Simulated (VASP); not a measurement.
# AlN: thermal conductivity by swapped velocities (Müller-Plathe)

AlN, F-43m (no. 216), 320 atoms in the cell. PBE, reverse non-equilibrium molecular dynamics; PAW potentials Al, N (PBE set).

Ensemble: NVE with velocity swaps; Target temperature (K): 400; Forces from: machine-learned force field; Force field trained on: 32 atoms, 2x2x2 mesh.

## Input

INCAR.step1:
```
ML_LMLFF = T
ML_MODE = run
IBRION = 0
ISYM = 0
ML_OUTBLOCK = 10
TEBEG = 400
TEEND = 400
MDALGO = 3
LANGEVIN_GAMMA = 10 10
ISIF = 2
NSW = 4000
POTIM = 1.0
RANDOM_SEED = 744408 0 0
```

INCAR.step2:
```
ML_LMLFF = T
ML_MODE = run
IBRION = 0
ISYM = 0
ML_OUTBLOCK = 200
TEBEG = 400
TEEND = 400
MDALGO = 1
ANDERSEN_PROB = 0.0
ISIF = 2
NSW = 60000
POTIM = 1.0
RANDOM_SEED = 744408 0 0
FMP_ACTIVE = .TRUE. .TRUE.
FMP_DIRECTION = 3
FMP_SNUMBER = 12
FMP_SWAPNUM = 1
FMP_PERIOD = 200
```

KPOINTS:
```
k-points
0
Gamma
  1 1 1
```

POSCAR.step1:
```
AlN
1.0
    8.7359742384      0.0000000000      0.0000000000
    0.0000000000      8.7359742384      0.0000000000
    0.0000000000      0.0000000000     43.6798711920
Al N
160 160
Direct
    0.0000000000      0.0000000000      0.0000000000
    0.0000000000      0.0000000000      0.1000000000
    0.0000000000      0.0000000000      0.2000000000
    0.0000000000      0.0000000000      0.3000000000
    0.0000000000      0.0000000000      0.4000000000
    0.0000000000      0.0000000000      0.5000000000
    0.0000000000      0.0000000000      0.6000000000
    0.0000000000      0.0000000000      0.7000000000
    0.0000000000      0.0000000000      0.8000000000
    0.0000000000      0.0000000000      0.9000000000
    0.0000000000      0.5000000000      0.0000000000
    0.0000000000      0.5000000000      0.1000000000
    0.0000000000      0.5000000000      0.2000000000
    0.0000000000      0.5000000000      0.3000000000
    0.0000000000      0.5000000000      0.4000000000
    0.0000000000      0.5000000000      0.5000000000
    0.0000000000      0.5000000000      0.6000000000
    0.0000000000      0.5000000000      0.7000000000
    0.0000000000      0.5000000000      0.8000000000
    0.0000000000      0.5000000000      0.9000000000
    0.5000000000      0.0000000000      0.0000000000
    0.5000000000      0.0000000000      0.1000000000
    0.5000000000      0.0000000000      0.2000000000
    0.5000000000      0.0000000000      0.3000000000
    0.5000000000      0.0000000000      0.4000000000
    0.5000000000      0.0000000000      0.5000000000
    0.5000000000      0.0000000000      0.6000000000
    0.5000000000      0.0000000000      0.7000000000
    0.5000000000      0.0000000000      0.8000000000
    0.5000000000      0.0000000000      0.9000000000
    0.5000000000      0.5000000000      0.0000000000
    0.5000000000      0.5000000000      0.1000000000
    0.5000000000      0.5000000000      0.2000000000
    0.5000000000      0.5000000000      0.3000000000
    0.5000000000      0.5000000000      0.4000000000
    0.5000000000      0.5000000000      0.5000000000
    0.5000000000      0.5000000000      0.6000000000
    0.5000000000      0.5000000000      0.7000000000
    0.5000000000      0.5000000000      0.8000000000
    0.5000000000      0.5000000000      0.9000000000
    0.0000000000      0.2500000000      0.0500000000
    0.0000000000      0.2500000000      0.1500000000
    0.0000000000      0.2500000000      0.2500000000
    0.0000000000      0.2500000000      0.3500000000
    0.0000000000      0.2500000000      0.4500000000
    0.0000000000      0.2500000000      0.5500000000
    0.0000000000      0.2500000000      0.6500000000
    0.0000000000      0.2500000000      0.7500000000
    0.0000000000      0.2500000000      0.8500000000
    0.0000000000      0.2500000000      0.9500000000
    0.0000000000      0.7500000000      0.0500000000
    0.0000000000      0.7500000000      0.1500000000
    0.0000000000      0.7500000000      0.2500000000
    0.0000000000      0.7500000000      0.3500000000
    0.0000000000      0.7500000000      0.4500000000
    0.0000000000      0.7500000000      0.5500000000
    0.0000000000      0.7500000000      0.6500000000
    0.0000000000      0.7500000000      0.7500000000
    0.0000000000      0.7500000000      0.8500000000
    0.0000000000      0.7500000000      0.9500000000
    0.5000000000      0.2500000000      0.0500000000
    0.5000000000      0.2500000000      0.1500000000
    0.5000000000      0.2500000000      0.2500000000
    0.5000000000      0.2500000000      0.3500000000
    0.5000000000      0.2500000000      0.4500000000
    0.5000000000      0.2500000000      0.5500000000
    0.5000000000      0.2500000000      0.6500000000
    0.5000000000      0.2500000000      0.7500000000
    0.5000000000      0.2500000000      0.8500000000
[... 199 lines left out ...]
    0.8750000000      0.1250000000      0.8250000000
    0.8750000000      0.1250000000      0.9250000000
    0.8750000000      0.6250000000      0.0250000000
    0.8750000000      0.6250000000      0.1250000000
    0.8750000000      0.6250000000      0.2250000000
    0.8750000000      0.6250000000      0.3250000000
    0.8750000000      0.6250000000      0.4250000000
    0.8750000000      0.6250000000      0.5250000000
    0.8750000000      0.6250000000      0.6250000000
    0.8750000000      0.6250000000      0.7250000000
    0.8750000000      0.6250000000      0.8250000000
    0.8750000000      0.6250000000      0.9250000000
    0.3750000000      0.3750000000      0.0750000000
    0.3750000000      0.3750000000      0.1750000000
    0.3750000000      0.3750000000      0.2750000000
    0.3750000000      0.3750000000      0.3750000000
    0.3750000000      0.3750000000      0.4750000000
    0.3750000000      0.3750000000      0.5750000000
    0.3750000000      0.3750000000      0.6750000000
    0.3750000000      0.3750000000      0.7750000000
    0.3750000000      0.3750000000      0.8750000000
    0.3750000000      0.3750000000      0.9750000000
    0.3750000000      0.8750000000      0.0750000000
    0.3750000000      0.8750000000      0.1750000000
    0.3750000000      0.8750000000      0.2750000000
    0.3750000000      0.8750000000      0.3750000000
    0.3750000000      0.8750000000      0.4750000000
    0.3750000000      0.8750000000      0.5750000000
    0.3750000000      0.8750000000      0.6750000000
    0.3750000000      0.8750000000      0.7750000000
    0.3750000000      0.8750000000      0.8750000000
    0.3750000000      0.8750000000      0.9750000000
    0.8750000000      0.3750000000      0.0750000000
    0.8750000000      0.3750000000      0.1750000000
    0.8750000000      0.3750000000      0.2750000000
    0.8750000000      0.3750000000      0.3750000000
    0.8750000000      0.3750000000      0.4750000000
    0.8750000000      0.3750000000      0.5750000000
    0.8750000000      0.3750000000      0.6750000000
    0.8750000000      0.3750000000      0.7750000000
    0.8750000000      0.3750000000      0.8750000000
    0.8750000000      0.3750000000      0.9750000000
    0.8750000000      0.8750000000      0.0750000000
    0.8750000000      0.8750000000      0.1750000000
    0.8750000000      0.8750000000      0.2750000000
    0.8750000000      0.8750000000      0.3750000000
    0.8750000000      0.8750000000      0.4750000000
    0.8750000000      0.8750000000      0.5750000000
    0.8750000000      0.8750000000      0.6750000000
    0.8750000000      0.8750000000      0.7750000000
    0.8750000000      0.8750000000      0.8750000000
    0.8750000000      0.8750000000      0.9750000000
```

Commands (each step's output is kept before the next begins):
```
cat potpaw_PBE.64/Al/POTCAR potpaw_PBE.64/N/POTCAR > POTCAR
cp ../ML_FF ML_FF
cp INCAR.step1 INCAR
cp POSCAR.step1 POSCAR
mpirun -np 8 vasp_std > vasp.out
cp CONTCAR POSCAR
cp ../ML_FF ML_FF
cp INCAR.step2 INCAR
mpirun -np 8 vasp_std > vasp.out
```

## Result

- Thermal conductivity (W/(m K)): 3.88
- Temperature gradient (K/Å): 2.03
- Heat flux (W/m²): 7.9e10
- Energy moved per swap (eV): 0.150
- Length of the cell (Å): 43.7
- Mean temperature (K): 415

Temperature along the cell:

| Slab | Temperature (K) | Atoms |
|---|---|---|
| 1 | 383 | 28.7 |
| 2 | 396 | 24.0 |
| 3 | 401 | 27.5 |
| 4 | 406 | 28.5 |
| 5 | 416 | 24.0 |
| 6 | 421 | 27.6 |
| 7 | 447 | 28.4 |
| 8 | 437 | 24.0 |
| 9 | 426 | 27.3 |
| 10 | 425 | 28.7 |
| 11 | 412 | 24.0 |
| 12 | 403 | 27.3 |

REPORT:
```
MDALGO =   1
         ANDERSEN_PROB =  0.00000000
           FMP_SNUMBER =   12
         FMP_DIRECTION =  3
            FMP_PERIOD =     200
           FMP_SWAPNUM =     1
            FMP_ACTIVE =  T T
               SCALING =       0
                 CNEXP =     9.000   14.000
           RANDOM_SEED =            744408                0                0

   original number of atomic DOF:        957
   number of independent constraints:      0
   number of active DOF:                 957

========================================
         MD step No.     200
========================================

  >Mueller_Plathe_Method
   tat>        1      12   283.396
   tat>        2       2   468.884
   tat>        3       3   177.994
   tat>        4       4   687.348
   tat>        5       5   422.599
   tat>        6       7    85.813
   tat>        7       8   445.941
   tat>        8       9   745.023
   tat>        9      10   156.608
   tat>       10      11   348.451
   tat>       11       1  1448.714
   tat>       12       2   187.743
   tat>       13       3   474.587
   tat>       14       4   312.306
   tat>       15       5   577.275
   tat>       16       7   183.316
[... left out ...]
   tat>       44       5   257.758
   tat>       45       6   310.289
   tat>       46       7   567.623
   tat>       47       8   863.291
   tat>       48       9   223.129
   tat>       49      11   191.969
   tat>       50      12    96.528
   tat>       51       1   354.931
   tat>       52       2   344.964
   tat>       53       4    13.066
   tat>       54       5   355.564
   tat>       55       6   393.463
   tat>       56       7   188.297
   tat>       57       8   523.264
   tat>       58      10   297.229
   tat>       59      11   379.234
   tat>       60      12   505.745
   tat>       61       1   248.031
   tat>       62       2   132.494
   tat>       63       4   965.363
   tat>       64       5    38.364
   tat>       65       6   253.713
   tat>       66       7   293.287
   tat>       67       8   220.824
   tat>       68
```

REPORT.step1:
```
MDALGO =   3
        LANGEVIN_GAMMA =    10.000   10.000
               SCALING =       0
                 CNEXP =     9.000   14.000
           RANDOM_SEED =            744408                0                0

   original number of atomic DOF:        960
   number of independent constraints:      0
   number of active DOF:                 960

  Atomic velocities initialized by STEP_tb

========================================
         MD step No.      10
========================================

  >Energies
                    E_tot             E_pot             E_kin               EPS                ES
   e_b>   -0.23574358E+04   -0.23651367E+04    0.77009391E+01    0.00000000E+00    0.00000000E+00

  >Temperature
               T_sim     T_inst
   tmprt>    400.000    186.177

           RANDOM_SEED =            744408            21120                0

[... steps left out ...]

========================================
         MD step No.    4000
========================================

  >Energies
                    E_tot             E_pot             E_kin               EPS                ES
   e_b>   -0.23410335E+04   -0.23588816E+04    0.17848098E+02    0.00000000E+00    0.00000000E+00

  >Temperature
               T_sim     T_inst
   tmprt>    400.000    431.494

           RANDOM_SEED =            744408           681920                7
```

OSZICAR:
```
200 T=   417. E= -.23408847E+04 F= -.23580912E+04 E0= -.23580912E+04  EK= 0.17206E+02 SP= 0.00E+00 SK= 0.00E+00
    400 T=   412. E= -.23408760E+04 F= -.23578457E+04 E0= -.23578457E+04  EK= 0.16970E+02 SP= 0.00E+00 SK= 0.00E+00
    600 T=   421. E= -.23408772E+04 F= -.23582428E+04 E0= -.23582428E+04  EK= 0.17366E+02 SP= 0.00E+00 SK= 0.00E+00
    800 T=   414. E= -.23408806E+04 F= -.23579606E+04 E0= -.23579606E+04  EK= 0.17080E+02 SP= 0.00E+00 SK= 0.00E+00
   1000 T=   402. E= -.23408757E+04 F= -.23574620E+04 E0= -.23574620E+04  EK= 0.16586E+02 SP= 0.00E+00 SK= 0.00E+00
   1200 T=   414. E= -.23408785E+04 F= -.23579550E+04 E0= -.23579550E+04  EK= 0.17077E+02 SP= 0.00E+00 SK= 0.00E+00
   1400 T=   436. E= -.23408877E+04 F= -.23588829E+04 E0= -.23588829E+04  EK= 0.17995E+02 SP= 0.00E+00 SK= 0.00E+00
   1600 T=   414. E= -.23408737E+04 F= -.23579445E+04 E0= -.23579445E+04  EK= 0.17071E+02 SP= 0.00E+00 SK= 0.00E+00
   1800 T=   389. E= -.23408744E+04 F= -.23569218E+04 E0= -.23569218E+04  EK= 0.16047E+02 SP= 0.00E+00 SK= 0.00E+00
   2000 T=   401. E= -.23408850E+04 F= -.23574081E+04 E0= -.23574081E+04  EK= 0.16523E+02 SP= 0.00E+00 SK= 0.00E+00
[... left out ...]
  50800 T=   410. E= -.23408706E+04 F= -.23577967E+04 E0= -.23577967E+04  EK= 0.16926E+02 SP= 0.00E+00 SK= 0.00E+00
  52400 T=   425. E= -.23408769E+04 F= -.23584143E+04 E0= -.23584143E+04  EK= 0.17537E+02 SP= 0.00E+00 SK= 0.00E+00
  53800 T=   400. E= -.23408781E+04 F= -.23573730E+04 E0= -.23573730E+04  EK= 0.16495E+02 SP= 0.00E+00 SK= 0.00E+00
  55400 T=   435. E= -.23408752E+04 F= -.23588171E+04 E0= -.23588171E+04  EK= 0.17942E+02 SP= 0.00E+00 SK= 0.00E+00
  57000 T=   420. E= -.23408706E+04 F= -.23582021E+04 E0= -.23582021E+04  EK= 0.17331E+02 SP= 0.00E+00 SK= 0.00E+00
  58400 T=   436. E= -.23408745E+04 F= -.23588576E+04 E0= -.23588576E+04  EK= 0.17983E+02 SP= 0.00E+00 SK= 0.00E+00
  60000 T=   434. E= -.23408727E+04 F= -.23587786E+04 E0= -.23587786E+04  EK= 0.17906E+02 SP= 0.00E+00 SK= 0.00E+00
```

OSZICAR.step1:
```
10 T=   186. E= -.23574358E+04 F= -.23651367E+04 E0= -.23651367E+04  EK= 0.77009E+01 SP= 0.00E+00 SK= 0.00E+00
     20 T=   207. E= -.23553286E+04 F= -.23638851E+04 E0= -.23638851E+04  EK= 0.85564E+01 SP= 0.00E+00 SK= 0.00E+00
     30 T=   255. E= -.23539984E+04 F= -.23645605E+04 E0= -.23645605E+04  EK= 0.10562E+02 SP= 0.00E+00 SK= 0.00E+00
     40 T=   230. E= -.23523221E+04 F= -.23618189E+04 E0= -.23618189E+04  EK= 0.94967E+01 SP= 0.00E+00 SK= 0.00E+00
     50 T=   335. E= -.23514402E+04 F= -.23652969E+04 E0= -.23652969E+04  EK= 0.13857E+02 SP= 0.00E+00 SK= 0.00E+00
     60 T=   282. E= -.23510392E+04 F= -.23627204E+04 E0= -.23627204E+04  EK= 0.11681E+02 SP= 0.00E+00 SK= 0.00E+00
     70 T=   311. E= -.23501290E+04 F= -.23629968E+04 E0= -.23629968E+04  EK= 0.12868E+02 SP= 0.00E+00 SK= 0.00E+00
     80 T=   306. E= -.23501129E+04 F= -.23627511E+04 E0= -.23627511E+04  EK= 0.12638E+02 SP= 0.00E+00 SK= 0.00E+00
     90 T=   301. E= -.23490122E+04 F= -.23614564E+04 E0= -.23614564E+04  EK= 0.12444E+02 SP= 0.00E+00 SK= 0.00E+00
    100 T=   342. E= -.23486035E+04 F= -.23627394E+04 E0= -.23627394E+04  EK= 0.14136E+02 SP= 0.00E+00 SK= 0.00E+00
[... left out ...]
   3390 T=   386. E= -.23427768E+04 F= -.23587233E+04 E0= -.23587233E+04  EK= 0.15947E+02 SP= 0.00E+00 SK= 0.00E+00
   3490 T=   345. E= -.23446587E+04 F= -.23589106E+04 E0= -.23589106E+04  EK= 0.14252E+02 SP= 0.00E+00 SK= 0.00E+00
   3590 T=   345. E= -.23453201E+04 F= -.23595716E+04 E0= -.23595716E+04  EK= 0.14252E+02 SP= 0.00E+00 SK= 0.00E+00
   3690 T=   404. E= -.23412681E+04 F= -.23579792E+04 E0= -.23579792E+04  EK= 0.16711E+02 SP= 0.00E+00 SK= 0.00E+00
   3800 T=   384. E= -.23428829E+04 F= -.23587811E+04 E0= -.23587811E+04  EK= 0.15898E+02 SP= 0.00E+00 SK= 0.00E+00
   3900 T=   392. E= -.23418862E+04 F= -.23581102E+04 E0= -.23581102E+04  EK= 0.16224E+02 SP= 0.00E+00 SK= 0.00E+00
   4000 T=   431. E= -.23410335E+04 F= -.23588816E+04 E0= -.23588816E+04  EK= 0.17848E+02 SP= 0.00E+00 SK= 0.00E+00
```

Limits: the forces come from a machine-learned force field (ML_FF) trained on 32 atoms, 2x2x2 mesh in a run that isn't shown, not from a calculation at each step; phonons with free paths longer than the cell are missing, so the conductivity lies far below the bulk's, by a factor of ten to a hundred and more in good conductors, and single runs scatter by up to a third; cells of several lengths, 1/conductivity against 1/length, lead to the bulk value.

VASP 6.6.1 took 1231 s on 8 cores (AMD EPYC 7R43 (Zen 3)), a shared host.
